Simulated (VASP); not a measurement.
Here is a VASP 6.6.1 calculation.

INCAR

```
  PREC = Accurate
  ENCUT = 520
  EDIFF = 1E-7
  ISMEAR = 0
  SIGMA = 0.01
  LREAL = False
  LASPH = True
  NELM = 100
  ALGO = Normal
  ISIF = 2
  LWAVE = False
  LCHARG = True
  GGA = PE
  LELF = True
  LVHAR = True
  NBANDS = 20
```

Contents of KPOINTS:

```
Automatic mesh
0
Gamma
  6 6 6
```

File POSCAR:

```
ZnCl2
1.0
    0.0000000000      3.1178281440      3.1178281440
    3.1178281440      0.0000000000      3.1178281440
    3.1178281440      3.1178281440      0.0000000000
Zn Cl
1 2
Direct
    0.0000000000      0.0000000000      0.0000000000
    0.2500000000      0.2500000000      0.2500000000
    0.7500000000      0.7500000000      0.7500000000
```

Potentials or basis: VASP PAW PBE potentials, release 64 (Zn, Cl).

The run is started by

```sh
$ cat potpaw_PBE.64/Zn/POTCAR potpaw_PBE.64/Cl/POTCAR > POTCAR
$ mpirun -np 1 vasp_std > vasp.out
```

Task: Estimate the band gap on the k mesh.

Result: 1.06 eV, indirect (least direct gap 2.12 eV).

Task: Predict the pressure.

Result: 1.7 GPa.

A k mesh can miss the band edges. PBE gaps usually lie below the measured ones, often by a third to a half.

The PBE single point behind this (3 atoms in its input) needed 12 s of wall time on one MPI rank of Intel Xeon 6975P-C (Granite Rapids). The host was shared with other jobs.
